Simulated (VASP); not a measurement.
# AlGaN2: phonons with PBE

The system is AlGaN2.

```
Al Ga N
1.0
     5.49340    0.00000    0.00000
     0.00000    6.33919    0.00000
     0.00000    0.00000    5.14171
Al Ga N
4 4 8
Direct
  0.58216 0.12512 0.00076
  0.08216 0.37488 0.00076
  0.91784 0.62512 0.50076
  0.41784 0.87488 0.50076
  0.58512 0.62472 0.00105
  0.41489 0.37528 0.50105
  0.91488 0.12472 0.50105
  0.08511 0.87528 0.00105
  0.91124 0.13116 0.88641
  0.42252 0.88098 0.87175
  0.41124 0.36884 0.88641
  0.92252 0.61902 0.87175
  0.58876 0.63116 0.38641
  0.07748 0.38098 0.37176
  0.08876 0.86884 0.38641
  0.57748 0.11902 0.37176
```

The cell was built by a generator and needn't be a form met in nature.

- Program: VASP 6.6.1
- Task: phonons
- Functional: PBE
- Potentials or basis: VASP PAW PBE potentials, release 64 (Al, Ga_d, N)
- Cutoff: 520 eV
- k mesh: 6 × 4 × 6
- Occupations: gaussian, width 0.03 eV
- Spin: no spin polarisation
- By perturbation theory: no
- Further INCAR settings: ALGO = Fast; EDIFF = 1e-08; IBRION = 6; POTIM = 0.015; NSW = 1

The highest phonon frequency at Γ, LO-TO splitting left out is 717 cm⁻¹.

Phonon frequencies in cm⁻¹ (negative: imaginary):
| q point | frequencies |
| --- | --- |
| (0.000, 0.000, 0.000) | 0 0 0 156 159 164 176 204 211 213 232 249 272 287 294 304 338 356 357 408 414 434 444 445 537 545 552 552 572 573 575 600 601 611 613 613 628 652 656 664 670 671 684 685 687 703 713 717 |

Wall time 47 min on 8 MPI ranks on Intel(R) Xeon(R) Platinum 8559C (Emerald Rapids) (shared host), peak memory 1.1 GiB a rank.
